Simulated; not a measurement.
**From a trial cell to the properties of HgSb in the zincblende structure**

The computed numbers are results of PBEsol, scalar-relativistic (no spin polarisation) in a plane-wave PAW code at 420 eV, 10×10×10 k-mesh, Gaussian smearing of 0.05 eV. The datasets are the program's generated set soft_2.

The cell came from substitution into a structure type; whether the compound takes it is for experiment to say.

The first cell:

```
CELL_PARAMETERS angstrom
0.00000 2.84510 2.84510
2.84510 0.00000 2.84510
2.84510 2.84510 0.00000
ATOMIC_POSITIONS crystal
Hg 0.00000 0.00000 0.00000
Sb 0.25000 0.25000 0.25000
```

The first steps of the search for zero pressure:

| run | level | k-mesh | kind | V (Å³/atom) | P (GPa) | gap on the mesh (eV) |
| --- | --- | --- | --- | --- | --- | --- |
| 1 | PBEsol | 10×10×10 | fixed cell | 23.03 | 39.8 | metal |
| 2 | PBEsol | 10×10×10 | fixed cell | 25.79 | 20.1 | metal |

(1) At which volume does PBEsol reach zero pressure?

Answer:

(1) 32.81 Å³/atom, about 42.5 % over the start.

The steps that followed:

| run | level | k-mesh | kind | V (Å³/atom) | P (GPa) | E − E(final) (meV/atom) | gap on the mesh (eV) |
| --- | --- | --- | --- | --- | --- | --- | --- |
| 3 | PBEsol | 10×10×10 | fixed cell | 28.89 | 7.7 | 82.2 | metal |
| 4 | PBEsol | 10×10×10 | fixed cell | 32.36 | 0.7 | 0.9 | metal |
| 5 | PBEsol | 10×10×10 | fixed cell | 32.81 | 0.0 | 0.0 | metal |

Cell and atoms are those of this level's equilibrium.

The final structure (symmetry read at 0.01 Å). The structure is cubic, space group F-43m (No. 216). The conventional cell has a = 6.403 Å, b = 6.403 Å, c = 6.403 Å, α = 90.00°, β = 90.00°, γ = 90.00°. Around Hg (site symmetry -43m) lie 4 Sb at 2.77 Å. Sb (site symmetry -43m) has 4 Hg at 2.77 Å as nearest neighbours. (Neighbours are counted to 15 % beyond the shortest distance.)

| atom | site | symmetry | x | y | z |
| --- | --- | --- | --- | --- | --- |
| Hg | 4a | -43m | 0.0000 | 0.0000 | 0.0000 |
| Sb | 4d | -43m | 0.2500 | 0.2500 | 0.7500 |

At the final geometry the gap, band path included, is zero (metallic). The equation of state gives B0 = 45 GPa. Against the elements' standard states, run alike and uncorrected, the formation energy is 0.24 eV/atom, so this structure is unstable against them at this level. The runs in the table took roughly 0.7 core-minutes.

**Reading the result.**

The calculation's cell holds 35 valence electrons, an odd number. Without magnetic order each band takes two, so one stays part-filled and the crystal must be a metal.

These numbers lack spin–orbit coupling. Spin polarisation wasn't tried.
